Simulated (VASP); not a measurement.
A run of VASP 6.6.1 is set up as follows.

The input INCAR:

```
SYSTEM = InP
PREC = Accurate
ENCUT = 520
EDIFF = 1E-6
ISMEAR = 0
SIGMA = 0.1
LREAL = .FALSE.
LASPH = .TRUE.
NELM = 100
ALGO = Normal
ISIF = 2
LWAVE = .FALSE.
LCHARG = .FALSE.
LDIPOL = .TRUE.
IDIPOL = 3
DIPOL = 0.5 0.5 0.500
GGA = CA
NBANDS = 16
```

KPOINTS

```
Automatic mesh
0
G
  6 6 1
  0 0 0
```

File POSCAR:

```
InP
1.0
    4.2256701244      0.0000000000      0.0000000000
   -2.1128350622      3.6595376757      0.0000000000
    0.0000000000      0.0000000000     28.0000000000
In P
1 1
Direct
    0.3333333333      0.6666666667      0.5088928571
    0.6666666667      0.3333333333      0.4911071429
```

Potentials or basis: VASP PAW LDA potentials, release 64 (In_d, P).

Command:

```sh
$ cat potpaw_LDA.64/In_d/POTCAR potpaw_LDA.64/P/POTCAR > POTCAR
$ mpirun -np 1 vasp_std > vasp.out
```

Question: What does it give for the band gap on the k mesh?

Answer: 0.87 eV, indirect (least direct gap 1.10 eV).

Question: Estimate the largest force.

Answer: 0.171 eV/Å.

Forces in eV/Å, atoms in the order of the input:
```
In   0.000  0.000 -0.171
P    0.000  0.000  0.171
```

Caveat: spin-orbit coupling is left out, which moves the levels of the heavy elements.

The LDA single point behind this (2 atoms in its input) took 46 s of wall time on one MPI rank of Intel Xeon 6975P-C (Granite Rapids). The host was shared with other jobs, which can slow a run.
